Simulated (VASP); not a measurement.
C: single point with PBE

C:

```
CELL_PARAMETERS angstrom
-1.19305 1.19305 1.16631
1.19305 -1.19305 1.16631
1.19305 1.19305 -1.16631
ATOMIC_POSITIONS crystal
C 0.00000 0.00000 0.00000
```

This isn't the form of C at room conditions, which is graphite.

The cell isn't the ideal one: z stretched by -1.5 % at fixed volume.

| Quantity | Value |
| --- | --- |
| Program | VASP 6.6.1 |
| Task | single point |
| Functional | PBE |
| Potentials or basis | VASP PAW PBE potentials, release 64 (C) |
| Cutoff | 520 eV |
| k mesh | 16 × 16 × 16 |
| Occupations | fermi-dirac, width 0.03 eV |
| Spin | no spin polarisation |
| Dipole correction | no |
| Further INCAR settings | ALGO = Normal; EDIFF = 1e-07; NBANDS = 8 |

The pressure is 0.1 GPa and the band gap on the k mesh is none (metal or under the smearing width).

Stress tensor (GPa, compression positive):
```
 2.40  0.00  0.00
 0.00  2.40  0.00
 0.00  0.00 -4.64
```

Levels at points of the mesh, in eV from the Fermi level:
| k point | band 1 | band 2 | band 3 | band 4 | band 5 | band 6 |
| --- | --- | --- | --- | --- | --- | --- |
| (0.00, 0.00, 0.00) | -19.70 | 9.08 | 9.08 | 9.18 | 32.62 | 33.69 |
| (0.50, 0.00, 0.00) | -8.87 | -8.50 | 4.33 | 7.55 | 21.49 | 22.57 |
| (0.50, 0.50, 0.00) | -9.00 | -8.84 | 4.68 | 7.99 | 22.29 | 23.48 |
| (0.50, 0.50, 0.50) | -1.81 | -1.81 | -1.09 | 0.60 | 11.71 | 12.30 |

It took 7.6 s on 1 thread of Intel(R) Xeon(R) Platinum 8488C (Sapphire Rapids), with other jobs on the host, peak memory 0.12 GiB.
